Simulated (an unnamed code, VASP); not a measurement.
# TiGe in two plane-wave programs

One calculation is typed for both programs; each brings its own data sets. How far apart do they land? The cell is generated by rule, not measured, and may not be a known phase. The cell is taken from a series of runs on this material, whose earlier steps may have relaxed, scaled, displaced or heated it; both programs get it as it stands.

Calculated with the unnamed code; plane waves, with VASP 6.6.1 beside it; PBE.

The structure was built from a prototype and need not be the compound's stable phase.

## Step 1: Starting point

It takes space group I-42m (No. 121, tetragonal). Conventional cell: a = 5.846 Å, b = 5.846 Å, c = 11.692 Å, α = 90.00°, β = 90.00°, γ = 90.00°. Nearest to Ti lie 4 Ge at 2.56 to 2.65 Å. Nearest to Ge lie 4 Ti at 2.56 Å. Nearest to Ge lie 4 Ti at 2.62 to 2.65 Å. Farther neighbours are not listed.

## Step 2: VASP: single point, PBE, pair 1

A single point takes one fixed geometry, so differences don't come from the geometry; what else differs is listed under the comparison.

Lines of VASP's logs that name or quote its potential files are left out.

INCAR reads:

```
SYSTEM = TiGe
PREC = Accurate
ENCUT = 500
EDIFF = 1E-06
NELM = 120
ISMEAR = 0
SIGMA = 0.01
LREAL = .FALSE.
ALGO = Normal
GGA = PE
NBANDS = 64
LASPH = .TRUE.
LORBIT = 11
LWAVE = .FALSE.
LCHARG = .FALSE.
ISIF = 2
GGA_COMPAT = .FALSE.
KPAR = 2
```

POSCAR reads:

```
TiGe
1.0
    0.0000000000      0.0000000000     -5.8461100778
    5.8461100778      0.0000000000      0.0000000000
    2.9230550389     -5.8461100778     -2.9230550389
Ti Ge
4 4
Direct
    0.5488426581      0.4511573419      0.0000000000
    0.9511573419      0.0488426581      0.0000000000
    0.2988426581      0.7988426581      0.5000000000
    0.7011573419      0.2011573419      0.5000000000
    0.6250000000      0.6250000000      0.2500000000
    0.1250000000      0.1250000000      0.2500000000
    0.3236838264      0.8236838264      0.8526323473
    0.9263161736      0.4263161736      0.6473676527
```

KPOINTS reads:

```
Automatic mesh
0
Gamma
6 6 6
0 0 0
```

PAW data sets: Ti_sv and Ge_d (PBE family, release 64).

The run is started by

```sh
> mpirun -np 2 vasp_std
```

Numbers of over 12 decimals in the logs are rounded to 6 here.

What it wrote:

```text
[banner, memory and clock lines left out]
running    2 mpi-ranks, on    1 nodes
 distrk:  each k-point on    1 cores,    2 groups
 distr:  one band on    1 cores,    1 groups

 POSCAR found type information on POSCAR TiGe
 POSCAR found :  2 types and       8 ions
 LDA part: xc-table for (Slater+PW92), standard interpolation
 POSCAR, INCAR and KPOINTS ok, starting setup
 FFT: planning ... GRIDC
 FFT: planning ... GRID_SOFT
 FFT: planning ... GRID
 WAVECAR not read
 entering main loop
       N       E                     dE             d eps       ncg     rms          rms(c)
DAV:   1     0.138783579315E+04    0.13878E+04   -0.48223E+04  4680   0.332E+03
DAV:   2     0.227188164772E+03   -0.11606E+04   -0.11309E+04  3840   0.101E+03
DAV:   3    -0.133479784051E+02   -0.24054E+03   -0.23372E+03  4360   0.268E+02
DAV:   4    -0.531178442752E+02   -0.39770E+02   -0.39262E+02  5688   0.935E+01
DAV:   5    -0.568506867167E+02   -0.37328E+01   -0.37240E+01  5472   0.263E+01    0.206E+01
DAV:   6    -0.501272397491E+02    0.67234E+01   -0.16585E+02  5208   0.447E+01    0.156E+01
DAV:   7    -0.462277575373E+02    0.38995E+01   -0.50759E+01  4928   0.271E+01    0.449E+00
DAV:   8    -0.461188359533E+02    0.10892E+00   -0.23063E+00  4856   0.649E+00    0.231E+00
DAV:   9    -0.462105939855E+02   -0.91758E-01   -0.11909E+00  5824   0.332E+00    0.201E+00
DAV:  10    -0.461635239248E+02    0.47070E-01   -0.77325E-01  4992   0.304E+00    0.548E-01
DAV:  11    -0.461581557790E+02    0.53681E-02   -0.60111E-02  5352   0.127E+00    0.823E-02
DAV:  12    -0.461583251310E+02   -0.16935E-03   -0.37414E-03  5472   0.281E-01    0.754E-02
DAV:  13    -0.461582976130E+02    0.27518E-04   -0.85866E-04  5616   0.128E-01    0.239E-02
DAV:  14    -0.461582886172E+02    0.89959E-05   -0.17119E-04  4896   0.621E-02    0.112E-02
DAV:  15    -0.461582883122E+02    0.30499E-06   -0.12843E-05  4560   0.177E-02    0.306E-03
DAV:  16    -0.461582885362E+02   -0.22404E-06   -0.78904E-07  2904   0.588E-03
   1 F= -.46158289E+02 E0= -.46158099E+02  d E =-.378374E-03
```

Parts of OUTCAR (step 2):

```text
ion  position               nearest neighbor table
   1  0.549  0.451  0.000-   5 2.56   6 2.56   7 2.62   8 2.65
   2  0.951  0.049  0.000-   6 2.56   5 2.56   7 2.62   8 2.65
   3  0.299  0.799  0.500-   5 2.56   6 2.56   8 2.62   7 2.65
   4  0.701  0.201  0.500-   5 2.56   6 2.56   8 2.62   7 2.65
   5  0.625  0.625  0.250-   1 2.56   3 2.56   2 2.56   4 2.56
   6  0.125  0.125  0.250-   2 2.56   3 2.56   1 2.56   4 2.56
   7  0.324  0.824  0.853-   1 2.62   2 2.62   4 2.65   3 2.65
   8  0.926  0.426  0.647-   4 2.62   3 2.62   1 2.65   2 2.65

  LATTYP: Found a body centered tetragonal cell.
 ALAT       =     5.8461100778
 C/A-ratio  =     2.0000000000

 Subroutine GETGRP returns: Found  8 space group operations
 (whereof  2 operations were pure point group operations)

The static configuration has the point symmetry C_1h.
 The point group associated with its full space group is D_2d.

 Found     30 irreducible k-points:

   k-points           NKPTS =     30   k-points in BZ     NKDIM =     30   number of bands    NBANDS=     64

   dimension x,y,z NGX =    48 NGY =   48 NGZ =   54
   dimension x,y,z NGXF=    96 NGYF=   96 NGZF=  108

   ENCUT  =  500.0 eV  36.75 Ry    6.06 a.u.  10.66 10.66 13.05*2*pi/ulx,y,z

   NELECT =     104.0000    total number of electrons

 k-points in reciprocal lattice and weights: Automatic mesh
   0.00000000  0.00000000  0.00000000       0.005
   0.16666667  0.00000000  0.00000000       0.037
   0.33333333  0.00000000  0.00000000       0.037
   0.50000000  0.00000000  0.00000000       0.019
   0.16666667  0.16666667  0.00000000       0.037
   0.33333333  0.16666667  0.00000000       0.074
   0.50000000  0.16666667  0.00000000       0.074
  -0.33333333  0.16666667  0.00000000       0.074
  -0.16666667  0.16666667  0.00000000       0.019
[...]
-0.16666667 -0.16666667  0.33333333       0.019
   0.00000000  0.00000000  0.50000000       0.005

 average (electrostatic) potential at core
       1 -77.3052       2 -77.3052       3 -77.3052       4 -77.3052       5 -74.0516
       6 -74.0516       7 -74.1341       8 -74.1341

 E-fermi :   3.9581

 k-point     1 :       0.0000    0.0000    0.0000
  band No.  band energies     occupation
    ...
     49       3.1215      2.00000
     50       3.2560      2.00000
     51       3.4553      2.00000
     52       3.4553      2.00000
     53       3.5710      2.00000
     54       4.2304      0.00000
     55       4.2773      0.00000
     56       4.8701      0.00000
     57       4.9442      0.00000
     58       4.9651      0.00000
    ...

 k-point     2 :       0.1667    0.0000    0.0000
  band No.  band energies     occupation
    ...
     49       3.2433      2.00000
     50       3.3715      2.00000
     51       3.4713      2.00000
     52       3.6669      2.00000
     53       3.7007      2.00000
     54       4.2668      0.00000
     55       4.3461      0.00000
     56       4.8123      0.00000
     57       4.8358      0.00000
     58       4.8493      0.00000
    ...

 k-point     3 :       0.3333    0.0000    0.0000
  band No.  band energies     occupation
    ...
     48       3.1474      2.00000
     49       3.3274      2.00000
     50       3.3849      2.00000
     51       3.5540      2.00000
     52       3.9498      1.76014
     53       3.9956      0.00000
     54       4.2481      0.00000
     55       4.5203      0.00000
     56       4.5886      0.00000
     57       4.8384      0.00000
    ...

  Total       -5.7480922     -5.0580851     -5.7480922      0.0000000      0.0000000      0.0000000
  in kB      -46.0928271    -40.5597946    -46.0928271      0.0000000      0.0000000      0.0000000
  external PRESSURE =     -44.2484829 kB  Pullay stress =       0.0000000 kB

  energy-cutoff  :      500.00
  volume of cell :      199.80
      direct lattice vectors                 reciprocal lattice vectors
     0.000000000  0.000000000 -5.846110078     0.000000000  0.085526956 -0.171053912
     5.846110078  0.000000000  0.000000000     0.171053912  0.085526956  0.000000000
     2.923055039 -5.846110078 -2.923055039     0.000000000 -0.171053912  0.000000000

 POSITION                                       TOTAL-FORCE (eV/Angst)
 -----------------------------------------------------------------------------------
      2.63752      0.00000     -3.20859         0.081167      0.298472      0.081167
      0.28554      0.00000     -5.56057        -0.081167      0.298472     -0.081167
      6.13165     -2.92306     -3.20859        -0.081167     -0.298472      0.081167
      2.63752     -2.92306     -5.56057         0.081167     -0.298472     -0.081167
      4.38458     -1.46153     -4.38458         0.000000     -0.000000      0.000000
      1.46153     -1.46153     -1.46153         0.000000     -0.000000      0.000000
      7.30764     -4.98458     -4.38458         0.000000     -0.071770      0.000000
      4.38458     -3.78458     -7.30764         0.000000      0.071770      0.000000
 -----------------------------------------------------------------------------------
    total drift:                               -0.000000     -0.000001      0.000000

  FREE ENERGIE OF THE ION-ELECTRON SYSTEM (eV)
  ---------------------------------------------------
  free  energy   TOTEN  =       -46.1582885362 eV

  energy  without entropy=      -46.1579101626  energy(sigma->0) =      -46.15809935

 total charge
# of ion       s       p       d       tot
------------------------------------------
    1        2.187   6.069   1.861  10.117
    2        2.187   6.069   1.861  10.117
    3        2.187   6.069   1.861  10.117
    4        2.187   6.069   1.861  10.117
    5        1.179   1.289   9.976  12.444
    6        1.179   1.289   9.976  12.444
    7        1.179   1.213   9.978  12.370
    8        1.179   1.213   9.978  12.370
--------------------------------------------------
tot         13.464  29.281  47.351  90.097

[... 3 further parts left out ...]
```

The run ends at a pressure of -4.42 GPa, with forces up to 0.32 eV/Å.

## Step 3: unnamed code: single point, PBE, pair 1

The unnamed code runs on its default PAW (the set named soft_2) files.

The same cell, functional, mesh and smearing now go to the unnamed code, which takes its cutoff from its data sets.

input.yaml reads:

```yaml
crystal:
  lattice:
    - [0.0, 0.0, -5.8461100778]
    - [5.8461100778, 0.0, 0.0]
    - [2.9230550389, -5.8461100778, -2.9230550389]
  atoms:
    - { symbol: Ti, position: [0.5488426581, 0.4511573419, 0.0] }
    - { symbol: Ti, position: [-0.0488426581, 0.0488426581, 0.0] }
    - { symbol: Ti, position: [0.2988426581, 0.7988426581, 0.5] }
    - { symbol: Ti, position: [0.7011573419, 0.2011573419, 0.5] }
    - { symbol: Ge, position: [0.625, 0.625, 0.25] }
    - { symbol: Ge, position: [0.125, 0.125, 0.25] }
    - { symbol: Ge, position: [0.3236838263, 0.8236838263, 0.8526323473] }
    - { symbol: Ge, position: [0.9263161737, 0.4263161737, 0.6473676527] }
kpoints:
  mp_grid: { grid: [6, 6, 6] }
hamiltonian:
  xc: pbe
scf:
  occupations: { method: gaussian, width: 0.01 }
output:
  forces: true
  stress: true
  eigenvalues: true
```

The run is started by

```sh
> dft run input.yaml --threads 4 --pin off --max-ram 7168MiB --backend cpu --events-out ev --progress --plain --runs-dir out
```

What it wrote:

```text
Engine: dft, aarch64-unknown-linux-gnu
Pseudopotentials: kind: paw
Pseudopotential: Ti, paw, valence charge 12, recommended cutoff 420 eV (normal), Ti.paw
Pseudopotential: Ge, paw, valence charge 14, recommended cutoff 420 eV (normal), Ge.paw
Functional definition: PBE
  parameter kappa = 0.804
  parameter beta = 0.066725
  exchange = pbe_x(kappa = kappa, mu = beta*pi^2/3)
  correlation = pbe_c(beta = beta)
Crystal: 8 atoms, lattice volume = 199.803 Å³
Basis set: ecut = 420 eV, 3907 PW (Γ), exchange–correlation on 80×80×96 points (8 copies of the dense FFT grid, shifted against one another)
Bands: 63, of which v1, the nominal top of the filled ones, is band 52 counted from 1 (51 counted from 0)
Symmetry: 8 space group operations
Space group: I-42m (ITA 121), of the structure as read, at distance tolerance 5.8e-5 Å
k-points: 30 of 216 (time reversal used)
Non-local potential: Ti, projectors of the file, l = 0: 3, l = 1: 2, l = 2: 3, l = 3: 1
Non-local potential: Ge, projectors of the file, l = 0: 2, l = 1: 2, l = 2: 3, l = 3: 1
PAW form: soft (Blöchl's): semilocal exchange-correlation on the pseudo side does not see the compensation charge
PAW one-centre angular grid: Ti, 590 points (default); XC on 64 Gauss nodes
PAW one-centre angular grid: Ge, 590 points (default); XC on 64 Gauss nodes
Initial density: superposition of atomic densities (neutral atoms: chi_scale 0, normalization atom), corrected by the library's trained network
Initial wavefunctions: pseudopotential atomic-orbital guess
Functional: x = pbe(κ = 0.804, μ = 0.219515), c = pbe(β = 0.066725)
SCF iter   1: F=—  HF=-27175.365618 eV  |F-HF|=—  |Δ(HF+E_count)|=         —  Δρ=5.65e-3  dr2=9.12e-2  ethr=1.77e-3  ⟨swp⟩=5.9  Hψ=7315  notcnv=0
preconditioner: auto → Resta (q_TF=auto, 2.447 Å⁻¹)  ε∞=15.6  [insulator: Δε(μ)=0.016 eV  Ē_g=3.891 eV  σ=0.010 eV  W_gap=0.72  n_scr=44 (ndim 8)  ℏωp=14.9 eV  f_vac=0.000  D(μ)=7.36/eV (n_scr^D=60)  ε∞_Penn≈15.6]
SCF iter   2: F=—  HF=-27175.355600 eV  |F-HF|=—  |Δ(HF+E_count)|=   1.00e-2  Δρ=2.93e-3  dr2=2.29e-2  ethr=8.77e-5  ⟨swp⟩=2.0  Hψ=2417  notcnv=0  defer=100
SCF iter   3: F=—  HF=-27175.353142 eV  |F-HF|=—  |Δ(HF+E_count)|=   2.46e-3  Δρ=8.07e-4  dr2=1.90e-3  ethr=2.21e-5  ⟨swp⟩=2.6  Hψ=2411  notcnv=0  defer=70
automatic band count: iteration 3 solves 62 bands in place of 63: the levels show a gap, and the empty bands left out lie too high to hold charge; the band table lists the bands solved (type scf.n_extra_bands for more)
SCF iter   4: F=—  HF=-27175.352955 eV  |F-HF|=—  |Δ(HF+E_count)|=   1.87e-4  Δρ=2.84e-4  dr2=2.46e-4  ethr=1.83e-6  ⟨swp⟩=2.0  Hψ=3100  notcnv=0  defer=70
SCF iter   5: F=—  HF=-27175.352940 eV  |F-HF|=—  |Δ(HF+E_count)|=   1.49e-5  Δρ=1.22e-4  dr2=4.98e-5  ethr=2.37e-7  ⟨swp⟩=2.0  Hψ=2868  notcnv=0  defer=70
SCF iter   6: F=—  HF=-27175.352895 eV  |F-HF|=—  |Δ(HF+E_count)|=   4.54e-5  Δρ=4.91e-5  dr2=6.20e-6  ethr=4.79e-8  ⟨swp⟩=2.0  Hψ=2872  notcnv=0  defer=70
SCF iter   7: F=—  HF=-27175.352897 eV  |F-HF|=—  |Δ(HF+E_count)|=   2.25e-6  Δρ=1.46e-5  dr2=7.26e-7  ethr=5.97e-9  ⟨swp⟩=2.0  Hψ=2272  notcnv=0  defer=70
SCF iter   8: F=—  HF=-27175.352897 eV  |F-HF|=—  |Δ(HF+E_count)|=   3.64e-7  Δρ=5.61e-6  dr2=1.06e-7  ethr=6.98e-10  ⟨swp⟩=2.0  Hψ=2568  notcnv=0  defer=70
SCF iter   9: F=-27175.352897 eV  HF=-27175.352897 eV  |F-HF|=1.82e-8  |Δ(HF+E_count)|=   3.96e-8  Δρ=2.48e-6  dr2=1.43e-8  ethr=9.62e-11  ⟨swp⟩=7.9  Hψ=6225  notcnv=0
SCF 1 converged in 9 iterations: F = -27175.352897 eV  dr2 = 1.43e-8
  greatest PAW one-centre occupation: 0.999 electrons in one spin orbital (limit 2), on the Ti atom at site 3 (counted from 0), in its partial waves of l = 0
SCF converged after 9 iterations
Free energy (F): -27175.352897 eV
Harris-Foulkes:  -27175.352897 eV  (|F-HF|=1.82e-8)
Internal energy: -27175.352526 eV  (E = F + TS)
E sigma→0 (E₀):  -27175.352712 eV
Entropy (-TS):   -0.000371 eV (-0.046 meV/atom)
Fermi energy:    7.323967 eV
--- Per-component energies (eV) ---
  E_band       = -1525.238861
  E_kinetic    = 1519.137436
  E_local      = -14581.599629  (includes V_loc(G=0)·N_el)
  E_nonlocal   = 1705.593788
  E_hartree    = 6246.114959
  E_xc         = -684.064747
  E_vxc        = -734.953809  (∫ρ·V_xc dr)
  E_paw        = -12264.458729  (= ΣΔE_a)
  E_vpaw       = -1925.650044  (= ΣTr[D̂ρ^β])
  E_aug_tail   = 0.001678  (compensation charges beyond the density's cutoff)
  E_ewald      = -9116.077282
  E_smearing   = -0.000371  (= −TS)
  E_closure    = -0.000000  (closes the sum)
  Σ components = -27175.352897   (vs F -27175.352897, Δ=0.00e0)
--- Forces (eV/Å), atoms counted from 1 ---
  atom   1  Ti     0.08240584     0.29743360     0.08240584
  atom   2  Ti    -0.08240584     0.29743360    -0.08240584
  atom   3  Ti    -0.08240584    -0.29743360     0.08240584
  atom   4  Ti     0.08240584    -0.29743360    -0.08240584
  atom   5  Ge     0.00000000     0.00000000     0.00000000
  atom   6  Ge    -0.00000000     0.00000000     0.00000000
  atom   7  Ge     0.00000000    -0.07010559     0.00000000
  atom   8  Ge    -0.00000000     0.07010559    -0.00000000
  max |Σ_I F_I| component: 4.51e-17 eV/Å
--- Stress (GPa, compression-positive) ---
       -4.576447       0.000000       0.000000
        0.000000      -4.025668       0.000000
        0.000000       0.000000      -4.576447
  P = ⅓ Tr σ = -4.3929 GPa (-43.929 kbar)
--- Band table (eV; the first three rows and the last of 30) ---
  k-point 0: bands = [... 48 lower, 6.4861, 6.6202, 6.8209, 6.8209, 6.9356, 7.5975, 7.6426, 8.2378, ... 6 higher]
  k-point 1: bands = [... 48 lower, 6.5858, 6.6688, 6.9533, 6.9842, 6.9842, 7.5356, 7.6714, 8.1734, ... 6 higher]
  k-point 2: bands = [... 48 lower, 6.7698, 6.7840, 6.9731, 7.4061, 7.4966, 7.4966, 7.7555, 8.0474, ... 6 higher]
  k-point 29: bands = [... 48 lower, 6.7454, 6.8509, 6.8607, 6.9141, 7.7868, 7.9057, 8.0117, 8.2830, ... 6 higher]
```

Wall time 14 s (4 threads of Arm Neoverse N1, shared host).

In the SCF lines HF is the Harris–Foulkes energy and dr2 the Hartree energy of the density residual, in eV; the loop may stop once dr2 is under the threshold and the program's other checks hold. Hψ counts applications of the Hamiltonian.

The run ends at a pressure of -4.39 GPa, with forces up to 0.32 eV/Å.

## Step 4: Side by side

Known differences besides the potentials themselves: the cutoff is 420 eV in the unnamed code and 500 eV in VASP. Total energies have different zeros and are not compared.

Compared:

| quantity | unnamed code | VASP | difference |
| --- | --- | --- | --- |
| pressure (GPa) | -4.39 | -4.42 | +0.03 |

Forces (eV/Å; atoms numbered as in POSCAR):

```
atom        unnamed x, y, z           VASP x, y, z
 Ti1    0.082, 0.297, 0.082    0.081, 0.298, 0.081
 Ti2  -0.082, 0.297, -0.082  -0.081, 0.298, -0.081
 Ti3  -0.082, -0.297, 0.082  -0.081, -0.298, 0.081
 Ti4  0.082, -0.297, -0.082  0.081, -0.298, -0.081
 Ge5    0.000, 0.000, 0.000    0.000, 0.000, 0.000
 Ge6    0.000, 0.000, 0.000    0.000, 0.000, 0.000
 Ge7   0.000, -0.070, 0.000   0.000, -0.072, 0.000
 Ge8    0.000, 0.070, 0.000    0.000, 0.072, 0.000
```

The forces differ by 1.0 meV/Å r.m.s., which is 0.7 % of the r.m.s. force of 0.132 eV/Å (both taken over all components).

## Step 5: VASP: single point, PBE, pair 2

A single point takes one fixed geometry, so differences don't come from the geometry; what else differs is listed under the comparison.

INCAR is that of step 2.

POSCAR reads:

```
TiGe
1.0
    0.0000000000      0.0000000000     -5.8461100778
    5.8461100778      0.0000000000      0.0000000000
    2.9230550389     -5.8461100778     -2.9230550389
Ti Ge
4 4
Direct
    0.5000000000      0.4641820508      0.0000000000
    0.0000000000      0.0358179492      0.0000000000
    0.2858179492      0.7500000000      0.5000000000
    0.7141820508      0.2500000000      0.5000000000
    0.6438159304      0.6438159304      0.2123681393
    0.1061840696      0.1061840696      0.2876318607
    0.3561840696      0.8561840696      0.7876318607
    0.8938159304      0.3938159304      0.7123681393
```

KPOINTS is that of step 2.

The run is started by

```sh
> mpirun -np 2 vasp_std
```

What it wrote:

```text
[... set-up lines as in an earlier step ...]
 entering main loop
       N       E                     dE             d eps       ncg     rms          rms(c)
DAV:   1     0.138877060235E+04    0.13888E+04   -0.48469E+04  4640   0.333E+03
DAV:   2     0.228332969452E+03   -0.11604E+04   -0.11320E+04  3840   0.993E+02
DAV:   3    -0.148311318715E+02   -0.24316E+03   -0.23598E+03  4392   0.268E+02
DAV:   4    -0.536718655063E+02   -0.38841E+02   -0.38435E+02  5640   0.919E+01
[...]
DAV:  14    -0.461183253501E+02    0.18068E-04   -0.15976E-04  5008   0.460E-02    0.351E-03
DAV:  15    -0.461183274184E+02   -0.20683E-05   -0.59161E-06  3776   0.107E-02    0.386E-03
DAV:  16    -0.461183274267E+02   -0.82218E-08   -0.37165E-06  3632   0.729E-03
   1 F= -.46118327E+02 E0= -.46118270E+02  d E =-.115791E-03
```

From OUTCAR (step 5):

```text
  Total       -2.1352275     -1.4883406     -2.1352275      0.0000000      0.0000000      0.0000000
  in kB      -17.1219713    -11.9347122    -17.1219713      0.0000000      0.0000000      0.0000000
  external PRESSURE =     -15.3928849 kB  Pullay stress =       0.0000000 kB

 POSITION                                       TOTAL-FORCE (eV/Angst)
 -----------------------------------------------------------------------------------
      2.71366      0.00000     -2.92306        -0.170965      0.000000     -0.000000
      0.20940      0.00000      0.00000         0.170965      0.000000     -0.000000
      5.84611     -2.92306     -3.13245         0.000000      0.000000     -0.170965
      2.92306     -2.92306     -5.63671         0.000000      0.000000      0.170965
      4.38458     -1.24153     -4.38458         0.000000      0.082195     -0.000000
      1.46153     -1.68153     -1.46153         0.000000     -0.082195     -0.000000
      7.30764     -4.60458     -4.38458         0.000000     -0.082195     -0.000000
      4.38458     -4.16458     -7.30764         0.000000      0.082195     -0.000000
 -----------------------------------------------------------------------------------
    total drift:                                0.000000      0.000007     -0.000000

  FREE ENERGIE OF THE ION-ELECTRON SYSTEM (eV)
  ---------------------------------------------------
  free  energy   TOTEN  =       -46.1183274267 eV

  energy  without entropy=      -46.1182116357  energy(sigma->0) =      -46.11826953

[... 2 parts as in an earlier step ...]

[... 1 further part left out ...]
[key lines of the parts left out:]
E-fermi :   3.8122
```

The run ends at a pressure of -1.54 GPa, with forces up to 0.17 eV/Å.

(Continued in part 2 of 2.)

[Lines on the potential files, build, host, timing and source positions are cut from VASP's logs without a mark.]

[Logs are printed without paths, hosts, clocks, repeated set-up lines and the standing remarks that a program may print on its own settings, such as how far it seeks lower states.]

[Hosts, paths, dates, database ids (printed as entryN), source tags and the programs' standing remarks are cut or masked in the printed files.]

[VASP runs that did not converge can be left out without a line of their own.]
